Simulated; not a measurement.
## LaSe, relaxation

Input:

```yaml
crystal:
  lattice:
    - [0.0, 3.024748, 3.024748]
    - [3.024748, 0.0, 3.024748]
    - [3.024748, 3.024748, 0.0]
  atoms:
    - { symbol: La, position: [0.0, 0.0, 0.0] }
    - { symbol: Se, position: [0.5, 0.5, 0.5] }
  symmetry: { tolerance: 0.0003 }
kpoints:
  mp_grid: { grid: [10, 10, 10], shift: [0, 0, 0] }
magnetization:
  spin_polarized: false
scf:
  occupations: { method: fermi_dirac, width: 0.034 }
  lower_state_search: "off"
hamiltonian:
  pseudopotentials: { kind: paw }
  xc: r2scan
basis:
  ecutwfc: 500
  fft_grid_basis: typed
relax:
  max_steps: 40
  cell: { p_target: 0.0 }
  f_tol: 0.03
output:
  forces: true
  stress: true
  eigenvalues: true
  bader: true
  populations: true
  elf: true
  write_potential: true
  volumetric_format: npy
  dos:
    e_range: [-12, 8]
    de: 0.05
    projected: { site_lists: { La: [La], Se: [Se] } }
checkpoint:
  read: saved_state
```

Launch command:

```bash
dft run input.yaml --threads 2 --pin off --max-ram 3584MiB --backend cpu --events-out ev --progress --plain --runs-dir out
```

Origin of the cell: a known structure type with other elements, at an estimated volume, so it need not be a known compound.

The saved state is a converged single point of the same cell.

Steps («new basis» is an SCF on plane waves selected anew at the same cell):

| step | ΔF (meV/atom) | max force component (eV/Å) | P (GPa) | volume (Å³) | SCF iterations | step was |
| --- | --- | --- | --- | --- | --- | --- |
| 1 | 0.0 | 0.000 | 2.20 | 55.35 | 5 | accepted |
| 2 | 1.5 | 0.000 | -2.19 | 58.82 | 7 | rejected |
| 3 | -5.2 | 0.000 | -0.12 | 57.03 | 10 | accepted |
| 4 | -5.2 | 0.000 | -0.01 | 56.95 | 4 | accepted |
| 5 | -5.3 | 0.000 | -0.01 | 56.95 | 6 | new basis |

Step 1, with forces in eV/Å:

```xyz
2
Lattice="0.000 3.025 3.025 3.025 0.000 3.025 3.025 3.025 0.000" Properties=species:S:1:pos:R:3:forces:R:3 pbc="T T T" step=1
La    0.000    0.000    0.000    0.000    0.000    0.000
Se    3.025    3.025    3.025    0.000    0.000    0.000
```

Step 3, with forces in eV/Å:

```xyz
2
Lattice="0.000 3.055 3.055 3.055 0.000 3.055 3.055 3.055 0.000" Properties=species:S:1:pos:R:3:forces:R:3 pbc="T T T" step=3
La    0.000    0.000    0.000    0.000    0.000    0.000
Se    3.055    3.055    3.055    0.000    0.000    0.000
```

Step 5, with forces in eV/Å:

```xyz
2
Lattice="0.000 3.054 3.054 3.054 0.000 3.054 3.054 3.054 0.000" Properties=species:S:1:pos:R:3:forces:R:3 pbc="T T T" step=5
La    0.000    0.000    0.000    0.000    0.000    0.000
Se    3.054    3.054    3.054    0.000    0.000    0.000
```

```
Free energy lowered by                                                                 : 5.3 meV/atom
Volume change                                                                          : 2.89 %
Final pressure                                                                         : -0.01 GPa
Relaxation steps listed                                                                : 5
Formation energy (elements under the same functional, gases as molecules, uncorrected) : -2.255 eV/atom
```

Caveats: no moments, though an odd count or open d shells may carry them; no spin-orbit coupling, though heavy elements are present; the relaxation held the start's symmetry, so the end may be a saddle point.

It ran for 15 s on 2 threads of Intel(R) Xeon(R) 6975P-C (Granite Rapids) (shared host), peak memory 0.59 GiB, from a saved density.
